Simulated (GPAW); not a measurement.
# AlN (P6_3mc): the Al K absorption edge, part 2 of 4

Aim: the dependence of the Al K near-edge features of AlN (P6_3mc) on volume.

GPAW 26.7.0; X-ray absorption from dipole matrix elements to empty bands, plane-wave PAW PBE.

So far. Step 2 (The field without a hole): The mesh shows a gap of 4.14 eV, so the hole is first treated in a charged cell, without the excited electron.

The database entry behind the starting cell differs from later determinations by our own check (inner coordinate u about 0.002 short), so it need not match the best structure at ambient conditions.

**4. Spectrum with FCH, Al atom 1**

The holes are 5.9 Å apart. In GPAW the data set carries the hole's charge, so charge=0 means a charged cell and charge=-1 a neutral one. The excited electron is left out and a uniform background balances the charge. After the field has converged, empty bands are computed with the density fixed and the dipole matrix elements are summed.

The absorber has 4 N at 1.89 Å (tetrahedral, site symmetry 3m).

xas.py

```python
import numpy as np
from ase import Atoms
from ase.parallel import parprint, paropen
from gpaw import GPAW, PW, FermiDirac, Mixer, MixerDif, setup_paths
from gpaw.test import gen
setup_paths.insert(0, '.')
gen('Al', name='fch1s', xcname='PBE', corehole=(1, 0, 1), write_xml=True)
from gpaw.mpi import world
world.barrier()

atoms = Atoms('Al8N8',
    cell=[[-1.5565, -2.69593708, -4.981],
     [1.5565, 2.69593708, -4.981],
     [6.226, 0, 0]],
    scaled_positions=[[0.58333333, 0.91666667, 0.16666667],
     [0.08333333, 0.41666667, 0.16666667],
     [0.58333333, 0.91666667, 0.66666667],
     [0.08333333, 0.41666667, 0.66666667],
     [0.66666667, 0.33333333, 0.83333333],
     [0.16666667, 0.83333333, 0.83333333],
     [0.66666667, 0.33333333, 0.33333333],
     [0.16666667, 0.83333333, 0.33333333],
     [0.39333333, 0.72666667, 0.16666667],
     [0.89333333, 0.22666667, 0.16666667],
     [0.39333333, 0.72666667, 0.66666667],
     [0.89333333, 0.22666667, 0.66666667],
     [0.47666667, 0.14333333, 0.83333333],
     [0.97666667, 0.64333333, 0.83333333],
     [0.47666667, 0.14333333, 0.33333333],
     [0.97666667, 0.64333333, 0.33333333]],
    pbc=True)
atoms.calc = calc = GPAW(legacy_gpaw=True, mode=PW(500, force_complex_dtype=True), xc='PBE', setups={0: 'fch1s'},
    kpts={'size': (4, 4, 4), 'gamma': True}, occupations=FermiDirac(0.02),
    charge=0, mixer=Mixer(0.1, 5, 50), maxiter=150,
    convergence={'density': 0.0001, 'eigenstates': 1e-6}, txt='scf.txt')
energy = atoms.get_potential_energy() + calc.get_reference_energy()
ef = calc.get_fermi_level()
out = dict(energy=energy, fermi=ef, forces=atoms.get_forces().tolist())
parprint(f'all-electron energy {energy:.4f} eV, Fermi level {ef:.4f} eV')
ev = np.array([[calc.get_eigenvalues(k, s) for k in range(len(calc.get_ibz_k_points()))] for s in range(calc.get_number_of_spins())])
out['homo'], out['lumo'], out['counts'] = ev[ev < ef].max(), ev[ev > ef].min(), sorted(set((ev < ef).sum((0, 2)).tolist()))
out['filled'] = (ev[:, 0] < ef).sum(1).tolist()

from ase.units import Ha
from gpaw.xas import dipole_matrix_elements
nb = int(calc.get_number_of_electrons() / 2) + 102
top, nb = nb, nb + 8 + nb // 12
nscf = calc.fixed_density(kpts={'size': (5, 5, 5), 'gamma': True}, nbands=nb,
    convergence={'bands': top, 'eigenstates': 5e-3}, maxiter=60, txt='nscf.txt')
cell = atoms.cell.array
ops = [cell.T @ U.T @ np.linalg.inv(cell.T) for U in nscf.wfs.kd.symmetry.op_scc]
filled = [32]  # bands filled in the ground state, by spin
E = np.arange(-6, 34, 0.1)
fwhm = np.interp(E, [4, 25], [0.9, 3.5])
Y, X, zero, highest = 0, 0, 1e9, 1e9
for spin in range(nscf.get_number_of_spins()):
    wfs = nscf.wfs
    mine = wfs.bd.get_slice()  # this rank's bands
    A = dipole_matrix_elements(wfs.setups[0])
    eps = np.zeros((wfs.kd.nibzkpts, nb))
    d = np.zeros((3, A.shape[1], wfs.kd.nibzkpts, nb), complex)
    for kpt in wfs.kpt_u:
        if kpt.s == spin and 0 in kpt.P_ani:
            eps[kpt.k, mine] = kpt.eps_n * Ha
            d[:, :, kpt.k, mine] = (kpt.weight * wfs.nspins / 2) ** 0.5 * np.inner(A, kpt.P_ani[0])
    world.sum(eps)
    world.sum(d)
    T = np.einsum('amkn,bmkn->abkn', d, d.conj()).real
    T = sum(np.einsum('ai,ijkn,bj->abkn', R, T, R) for R in ops) / len(ops)
    empty = np.ones_like(eps, bool) & (np.arange(nb) >= filled[spin])
    zero, highest = min(zero, eps[empty].min()), min(highest, eps[:, top - 1].min())
    lines = [(eps, T, empty)] if spin == 0 else lines + [(eps, T, empty)]
for eps, T, empty in lines:
    f = np.einsum('aakn->akn', T).reshape(3, -1)
    x = eps.ravel() - zero
    w = np.interp(x, E, fwhm) / 2.35482
    g = np.exp(-0.5 * ((E[:, None] - x) / w) ** 2) / (w * (2 * np.pi) ** 0.5)
    Y = Y + (f * empty.ravel()) @ g.T
    X = X + (f * ~empty.ravel()) @ g.T
out.update(E=E.round(2).tolist(), xas=Y.tolist(), xes=X.tolist(), zero=zero, valid=highest - zero, nk=len(eps), nb=nb)
for i in range(0, len(E), 10):
    parprint(f'{E[i]:7.2f}', *(f'{v:10.3e}' for v in Y[:, i]))
import json
with paropen('out.json', 'w') as f:
    json.dump(out, f)
```

Run with:

```
$ OMP_NUM_THREADS=1 mpirun -n 4 gpaw python xas.py
```

Numbers of over 12 decimals in the logs are rounded to 6 here.

The log of the run:

```text
Input parameters:
  convergence: {density: 0.0001,
                eigenstates: 1e-06}
  kpts: {gamma: True,
         size: (4, 4, 4)}
  maxiter: 150
  mixer: {backend: pulay,
          beta: 0.1,
          method: separate,
          nmaxold: 5,
          weight: 50}
  mode: {ecut: 500.0,
         force_complex_dtype: True,
         name: pw}
  occupations: {fixmagmom: False,
                name: fermi-dirac,
                width: 0.02}
  setups: {0: fch1s}
  xc: PBE

Initialize ...

[... PAW data sets ...]

Reference energy: -63100.953946  # eV

Spin-paired calculation

[... convergence settings ...]
Symmetries present (total): 1
  [... symmetry matrices ...]

64 k-points: 4 x 4 x 4 Monkhorst-Pack grid + [1/8,1/8,1/8]
36 k-points in the irreducible part of the Brillouin zone
       k-points in crystal coordinates                weights
   0:     0.00000000    0.00000000    0.00000000          1/64
   1:     0.00000000    0.00000000    0.25000000          2/64
   2:     0.00000000    0.00000000    0.50000000          1/64
   3:     0.00000000    0.25000000   -0.25000000          2/64
   4:     0.00000000    0.25000000    0.00000000          2/64
   5:     0.00000000    0.25000000    0.25000000          2/64
   6:     0.00000000    0.25000000    0.50000000          2/64
   7:     0.00000000    0.50000000    0.00000000          1/64
   8:     0.00000000    0.50000000    0.25000000          2/64
   9:     0.00000000    0.50000000    0.50000000          1/64
          ...
  35:     0.50000000    0.50000000    0.50000000          1/64

Wave functions: Plane wave expansion
  Cutoff energy: 500.000 eV
  Number of coefficients (min, max): 4232, 4263
  Pulay-stress correction: 0.000000 eV/Ang^3 (de/decut=0.000000)
  Using FFTW library
  Wavefunction extrapolation:
    Improved wavefunction reuse through dual PAW basis

Occupation numbers: Fermi-Dirac:
  width: 0.0200  # eV

Eigensolver
   Davidson(niter=2)

Densities:
  Coarse grid: 32*32*35 grid
  Fine grid: 64*64*70 grid
  Total Charge: 1.000000

Density mixing:
  Method: separate
  Backend: pulay
  Linear mixing parameter: 0.1
  old densities: 5
  Width of damping distribution: 1.1
  Damping of long wavelength oscillations: 50

[... Hamiltonian set-up ...]
Number of atoms: 16
Number of atomic orbitals: 64
Number of bands in calculation: 43
Number of valence electrons: 64
Bands to converge: occupied

... initialized

Initializing position-dependent things.

Density initialized from atomic densities
Creating initial wave functions:
  43 bands from LCAO basis set

             Al     Al

            N      N
                 Al      Al
             N      N
            Al     Al
       N       N
             Al     Al

            N      N

Atomic positions and initial magnetic moments

Positions:
   0 Al     1.556500    0.898646   -7.471500    ( 0.0000,  0.0000,  0.0000)
   1 Al     1.556500    0.898646   -2.490500    ( 0.0000,  0.0000,  0.0000)
   2 Al     4.669500    0.898646   -7.471500    ( 0.0000,  0.0000,  0.0000)
   3 Al     4.669500    0.898646   -2.490500    ( 0.0000,  0.0000,  0.0000)
   4 Al     4.669500   -0.898646   -4.981000    ( 0.0000,  0.0000,  0.0000)
   5 Al     6.226000    1.797291   -4.981000    ( 0.0000,  0.0000,  0.0000)
   6 Al     1.556500   -0.898646   -4.981000    ( 0.0000,  0.0000,  0.0000)
[...]
13 N      4.669500   -0.898646   -8.069220    ( 0.0000,  0.0000,  0.0000)
  14 N      1.556500   -0.898646   -3.088220    ( 0.0000,  0.0000,  0.0000)
  15 N      1.556500   -0.898646   -8.069220    ( 0.0000,  0.0000,  0.0000)

Unit cell:
           periodic     x           y           z      points  spacing
  1. axis:    yes   -1.556500   -2.695937   -4.981000    32     0.1482
  2. axis:    yes    1.556500    2.695937   -4.981000    32     0.1482
  3. axis:    yes    6.226000    0.000000    0.000000    35     0.1541

  Lengths:   5.873766   5.873766   6.226000
  Angles:   74.633533 105.366467  64.008698

Effective grid spacing dv^(1/3) = 0.1671

iter:   1  -144.505215
iter:   2  -138.159302   -1.08  -0.58
iter:   3  -131.116365   -0.45  -0.68
iter:   4  -131.430315   -1.15  -1.07
iter:   5  -131.375322   -1.85  -1.38
iter:   6  -131.294217   -2.39  -1.91
iter:   7  -131.288273   -3.76  -2.28
iter:   8  -131.292975c  -3.27  -2.60
iter:   9  -131.288007c  -3.41  -2.45
iter:  10  -131.287782c  -5.14  -2.93
iter:  11  -131.287784c  -5.83  -3.32
iter:  12  -131.287776c  -5.67  -3.46
iter:  13  -131.287802c  -5.22  -3.51
iter:  14  -131.287759c  -5.99  -3.46
iter:  15  -131.287756c  -6.39c -3.88
iter:  16  -131.287756c  -7.11c -4.18c

Converged after 16 iterations.

Dipole moment: (2.449935, 5.322729, -14.187606) |e|*Ang

Energy contributions relative to reference atoms: (reference = -63100.953946)

Kinetic:        +75.629819
Potential:      -77.000045
External:        +0.000000
XC:            -129.273068
Entropy (-ST):   -0.000000
Local:           -0.644462
SIC:             +0.000000
--------------------------
Free energy:   -131.287756
Extrapolated:  -131.287756

Showing only first 2 kpts
 Kpt  Band  Eigenvalues  Occupancy
  0    30      6.20234    2.00000
  0    31      6.25327    2.00000
  0    32      9.90971    0.00000
  0    33     10.89728    0.00000

  1    30      6.17072    2.00000
  1    31      6.19042    2.00000
  1    32     10.69714    0.00000
[...]
Fermi level: 6.99113

Gap: 3.656 eV
Transition (v -> c):
  (s=0, k=0, n=31, [0.00, 0.00, 0.00]) -> (s=0, k=0, n=32, [0.00, 0.00, 0.00])
No difference between direct/indirect transitions

Forces in eV/Ang:
  0 Al   -0.07007    0.04029    0.08992
  1 Al   -0.78098    0.45072    0.64410
  2 Al    0.04281   -0.87139    0.41260
  3 Al    0.77599    0.39840    0.41261
  4 Al    0.07233   -0.04166   -1.02018
  5 Al   -0.65839    0.38025    0.06264
  6 Al   -0.07426   -0.81059   -0.71833
[...]
13 N     0.15397   -0.08816   -0.03510
 14 N    -1.76333   -0.87101    0.69402
 15 N    -0.12679    1.96352    0.69400
Scalar-relativistic atomic PBE calculation for Al (Aluminium, Z=13)
Core hole in 1s state (1s occupation: 1.0)
450 radial gridpoints.
|------------------------------------------------|
|------------------------------------------------|
[... the atom generator's iteration count ...]

Energy contributions:
-------------------------
Kinetic:     +184.765236
XC:           -14.896209
Potential:   -354.468924
-------------------------
Total:       -184.599897

state      eigenvalue         ekin         rmax
-----------------------------------------------
1s^1.0 :   -60.636300    82.700333        0.077
2s^2.0 :    -5.219564    12.417049        0.471
2p^6.0 :    -3.893803    12.090812        0.390
3s^2.0 :    -0.681863     1.698318        1.791
3p^1.0 :    -0.434383     1.289297        2.020
-----------------------------------------------
(units: Bohr and Hartree)

Generating PAW setup
Kinetic energy of the core from tauc = 180.397025
Cutoffs:
rc(s)=2.050
rc(p)=2.050
rc(d)=2.050
rc(vbar)=1.845
rc(comp)=2.050
rc(nct)=2.050

Kinetic energy of the core states: 180.079303
Charge: 1.0
Core electrons: 9.0
Valence electrons: 3.0
Pseudo-core charge: 0.164936
Shape function alpha=2.380
Pseudo-electron charge 3.417904
state    eigenvalue         norm
--------------------------------
3s(2) :    -0.681863     1.122160
*s    :     0.318137
3p(1) :    -0.434383     1.008647
*p    :     0.565617
*d    :     0.000000
--------------------------------

Diagonalizing with gridspacing h=0.050

state   all-electron     PAW
-------------------------------
3s:      -0.681863    -0.682021
3p:      -0.434383    -0.434559
*d:                   -0.135907
*f:                   -0.021975
-------------------------------
all-electron energy -63232.2417 eV, Fermi level 6.9911 eV
[...]
31.00  5.549e-06  5.594e-06  4.449e-06
  32.00  5.152e-06  5.179e-06  4.139e-06
  33.00  4.433e-06  4.441e-06  3.598e-06
```

The job ended after 85 s (4 MPI ranks of AMD EPYC 9B45 (Zen 5), shared host; peak memory 0.61 GiB).

The Al K spectrum, Al atom 1, full core hole (charged cell) (energy from the lowest empty level; intensity scaled to a mean of 1 over the first 20 eV; polarised curves are means over the symmetry-equivalent atoms):

| E (eV) | isotropic | ε ⊥ c | ε ∥ c |
| --- | --- | --- | --- |
| -2.00 | 0.00 | 0.00 | 0.00 |
| -1.25 | 0.00 | 0.00 | 0.00 |
| -0.50 | 0.00 | 0.00 | 0.00 |
| 0.25 | 0.05 | 0.05 | 0.06 |
| 1.00 | 0.73 | 0.79 | 0.61 |
| 1.75 | 1.64 | 1.71 | 1.49 |
| 2.50 | 1.34 | 1.14 | 1.73 |
| 3.25 | 0.69 | 0.52 | 1.03 |
| 4.00 | 0.66 | 0.46 | 1.06 |
| 4.75 | 1.22 | 0.82 | 2.01 |
| 5.50 | 1.40 | 1.39 | 1.42 |
| 6.25 | 1.84 | 2.30 | 0.91 |
| 7.00 | 2.10 | 2.77 | 0.74 |
| 7.75 | 1.50 | 1.90 | 0.70 |
| 8.50 | 0.94 | 1.06 | 0.70 |
| 9.25 | 0.86 | 0.79 | 0.99 |
| 10.00 | 1.12 | 0.86 | 1.64 |
| 10.75 | 1.22 | 0.89 | 1.89 |
| 11.50 | 0.99 | 0.75 | 1.49 |
| 12.25 | 0.68 | 0.58 | 0.89 |
| 13.00 | 0.50 | 0.46 | 0.57 |
| 13.75 | 0.52 | 0.48 | 0.59 |
| 14.50 | 0.60 | 0.55 | 0.70 |
| 15.25 | 0.66 | 0.62 | 0.73 |
| 16.00 | 0.72 | 0.73 | 0.72 |
| 16.75 | 0.86 | 0.92 | 0.72 |
| 17.50 | 1.00 | 1.12 | 0.77 |
| 18.25 | 1.06 | 1.18 | 0.82 |
| 19.00 | 0.98 | 1.07 | 0.82 |
| 19.75 | 0.83 | 0.88 | 0.75 |
| 20.50 | 0.69 | 0.71 | 0.65 |
| 21.25 | 0.57 | 0.58 | 0.55 |
| 22.00 | 0.49 | 0.50 | 0.46 |
| 22.75 | 0.43 | 0.44 | 0.41 |
| 23.50 | 0.41 | 0.41 | 0.42 |
| 24.25 | 0.45 | 0.43 | 0.49 |
| 25.00 | 0.54 | 0.49 | 0.62 |
| 25.75 | 0.65 | 0.59 | 0.78 |
| 26.50 | 0.75 | 0.68 | 0.89 |
| 27.25 | 0.79 | 0.74 | 0.91 |

Main maxima below 24 eV (height): 1.9 eV (1.65), 6.8 eV (2.12), 10.6 eV (1.24) and 18.2 eV (1.06). A K edge sees empty p states on the absorber.

The hole costs E(hole) − E(ground) = 1562.99 eV, and the lowest empty level of the hole cell on the spectrum's mesh lies at 9.91 eV, which puts the zero at 1572.90 eV. One term is added: -13.99 eV, since the hole is spin-paired here and a spin-polarised one costs that much less in the free atom (computed apart). The photon energy is then 1558.91 eV. The tabulated edge of the element is 1559 eV. The functional and the charged cell's background leave an error of a few eV in such absolute values.

**5. Supercell without a hole, the energy reference**

The cell changes for the next run, so it gets a reference energy of its own.

The cell differs from the one that the last finished run ended in (a 5.874 → 5.754 Å, b 5.874 → 5.754 Å, c 6.226 → 6.099 Å).

scf.py

```python
import numpy as np
from ase import Atoms
from ase.parallel import parprint, paropen
from gpaw import GPAW, PW, FermiDirac, Mixer, MixerDif, setup_paths
from gpaw.test import gen
setup_paths.insert(0, '.')
gen('Al', name='nch1s', xcname='PBE', corehole=(1, 0, 0), write_xml=True)
from gpaw.mpi import world
world.barrier()

atoms = Atoms('Al8N8',
    cell=[[-1.52472578, -2.64090252, -4.87931841],
     [1.52472578, 2.64090252, -4.87931841],
     [6.09890311, 0, 0]],
    scaled_positions=[[0.58333333, 0.91666667, 0.16666667],
     [0.08333333, 0.41666667, 0.16666667],
     [0.58333333, 0.91666667, 0.66666667],
     [0.08333333, 0.41666667, 0.66666667],
     [0.66666667, 0.33333333, 0.83333333],
     [0.16666667, 0.83333333, 0.83333333],
     [0.66666667, 0.33333333, 0.33333333],
     [0.16666667, 0.83333333, 0.33333333],
     [0.39333333, 0.72666667, 0.16666667],
     [0.89333333, 0.22666667, 0.16666667],
     [0.39333333, 0.72666667, 0.66666667],
     [0.89333333, 0.22666667, 0.66666667],
     [0.47666667, 0.14333333, 0.83333333],
     [0.97666667, 0.64333333, 0.83333333],
     [0.47666667, 0.14333333, 0.33333333],
     [0.97666667, 0.64333333, 0.33333333]],
    pbc=True)
atoms.calc = calc = GPAW(legacy_gpaw=True, mode=PW(500, force_complex_dtype=True), xc='PBE', setups={0: 'nch1s'},
    kpts={'size': (4, 4, 4), 'gamma': True}, occupations=FermiDirac(0.02),
    charge=0, mixer=Mixer(0.1, 5, 50), maxiter=150,
    convergence={'density': 0.0001, 'eigenstates': 1e-6}, txt='scf.txt')
energy = atoms.get_potential_energy() + calc.get_reference_energy()
ef = calc.get_fermi_level()
out = dict(energy=energy, fermi=ef, forces=atoms.get_forces().tolist())
parprint(f'all-electron energy {energy:.4f} eV, Fermi level {ef:.4f} eV')
ev = np.array([[calc.get_eigenvalues(k, s) for k in range(len(calc.get_ibz_k_points()))] for s in range(calc.get_number_of_spins())])
out['homo'], out['lumo'], out['counts'] = ev[ev < ef].max(), ev[ev > ef].min(), sorted(set((ev < ef).sum((0, 2)).tolist()))
out['filled'] = (ev[:, 0] < ef).sum(1).tolist()
import json
with paropen('out.json', 'w') as f:
    json.dump(out, f)
```

Run with:

```
$ OMP_NUM_THREADS=1 mpirun -n 4 gpaw python scf.py
```

The log of the run:

```text
Input parameters:
  convergence: {density: 0.0001,
                eigenstates: 1e-06}
  kpts: {gamma: True,
         size: (4, 4, 4)}
  maxiter: 150
  mixer: {backend: pulay,
          beta: 0.1,
          method: separate,
          nmaxold: 5,
          weight: 50}
  mode: {ecut: 500.0,
         force_complex_dtype: True,
         name: pw}
  occupations: {fixmagmom: False,
                name: fermi-dirac,
[...]
--------------------------------
3s(2) :    -0.284901     1.047805
*s    :     0.715099
3p(1) :    -0.099662     0.998886
*p    :     0.900338
*d    :     0.000000
--------------------------------

Diagonalizing with gridspacing h=0.050

state   all-electron     PAW
-------------------------------
3s:      -0.284901    -0.284982
3p:      -0.099662    -0.099717
*d:                    0.026616
*f:                    0.063447
-------------------------------
all-electron energy -64794.4303 eV, Fermi level 7.5950 eV
[key lines of the parts left out:]
Converged after 12 iterations.
Dipole moment: (2.648430, 4.587180, -12.812055) |e|*Ang
Free energy:   -113.271896
Fermi level: 7.59502
```

Wall time 17 s (4 MPI ranks); peak memory 0.3 GiB; 68 s of CPU time.

Reference energy: -64794.430 eV with the cores included.

**6. Spectrum with FCH, Al atom 1**

Shorter bonds are expected to push antibonding states and scattering resonances up, and longer ones down; the cell is scaled to test that.

Changed against the first core-hole run: volume scale from 1 to 0.94.

xas.py, as its differences from that of step 4:

```diff
@@ -11,5 +11,5 @@
 atoms = Atoms('Al8N8',
-    cell=[[-1.5565, -2.69593708, -4.981],
-     [1.5565, 2.69593708, -4.981],
-     [6.226, 0, 0]],
+    cell=[[-1.52472578, -2.64090252, -4.87931841],
+     [1.52472578, 2.64090252, -4.87931841],
+     [6.09890311, 0, 0]],
     scaled_positions=[[0.58333333, 0.91666667, 0.16666667],
@@ -45,3 +45,3 @@
 from gpaw.xas import dipole_matrix_elements
-nb = int(calc.get_number_of_electrons() / 2) + 102
+nb = int(calc.get_number_of_electrons() / 2) + 96
 top, nb = nb, nb + 8 + nb // 12
```

Run with:

```
$ OMP_NUM_THREADS=1 mpirun -n 4 gpaw python xas.py
```

The log of the run:

```text
Input parameters:
  convergence: {density: 0.0001,
                eigenstates: 1e-06}
  kpts: {gamma: True,
         size: (4, 4, 4)}
  maxiter: 150
  mixer: {backend: pulay,
          beta: 0.1,
          method: separate,
          nmaxold: 5,
          weight: 50}
  mode: {ecut: 500.0,
         force_complex_dtype: True,
         name: pw}
  occupations: {fixmagmom: False,
                name: fermi-dirac,
[...]
*p    :     0.565617
*d    :     0.000000
--------------------------------

Diagonalizing with gridspacing h=0.050

state   all-electron     PAW
-------------------------------
3s:      -0.681863    -0.682021
3p:      -0.434383    -0.434559
*d:                   -0.135907
*f:                   -0.021975
-------------------------------
all-electron energy -63232.3702 eV, Fermi level 7.6271 eV
[...]
32.00  5.203e-06  5.220e-06  4.198e-06
  33.00  4.369e-06  4.352e-06  3.519e-06
[key lines of the parts left out:]
Converged after 16 iterations.
Dipole moment: (2.301519, 5.108506, -13.757930) |e|*Ang
Free energy:   -131.416250
Fermi level: 7.62708
```

The job ended after 78 s (4 MPI ranks; peak memory 0.57 GiB; 5.2 min of CPU time).

```
E (eV)  first run  this run
  -2.0       0.00      0.00
  -1.0       0.00      0.00
   0.0       0.02      0.06
   1.0       0.73      1.18
   2.0       1.63      1.43
   3.0       0.84      0.58
   4.0       0.66      0.67
   5.0       1.34      1.31
   6.0       1.63      1.57
   7.0       2.10      2.05
   8.0       1.27      1.32
   9.0       0.83      0.85
  10.0       1.12      1.08
  11.0       1.18      1.24
  12.0       0.78      0.92
  13.0       0.50      0.56
  14.0       0.55      0.52
  15.0       0.64      0.61
  16.0       0.72      0.66
  17.0       0.91      0.79
  18.0       1.06      1.00
  19.0       0.98      1.07
  20.0       0.78      0.94
  21.0       0.61      0.74
  22.0       0.49      0.58
  23.0       0.42      0.47
  24.0       0.43      0.42
  25.0       0.54      0.46
  26.0       0.69      0.60
  27.0       0.79      0.75
```

The scaled spectrum changes by 13 % r.m.s. The highest intensity below 16 eV goes from 6.8 eV (2.12) to 6.9 eV (2.07).

The photon energy of the zero moves by +0.21 eV.

(Continued in part 3 of 4.)

[Banner, clock and machine lines of the logs are left out without a mark of their own.]

[Logs are printed without paths, hosts, clocks, repeated set-up lines and the standing remarks that a program may print on its own settings, such as how far it seeks lower states.]

[Hosts, paths, dates, database ids (printed as entryN), source tags and the programs' standing remarks are cut or masked in the printed files.]

[Lists of maxima count a maximum above −3 eV only where it reaches 4 % of the highest in the window and stands out from its surroundings by 2 % of it (1.5 % where it reaches 55 %); shoulders and weaker maxima are passed over, and of the rest the first, up to two pre-edge ones and the few strongest are named.]
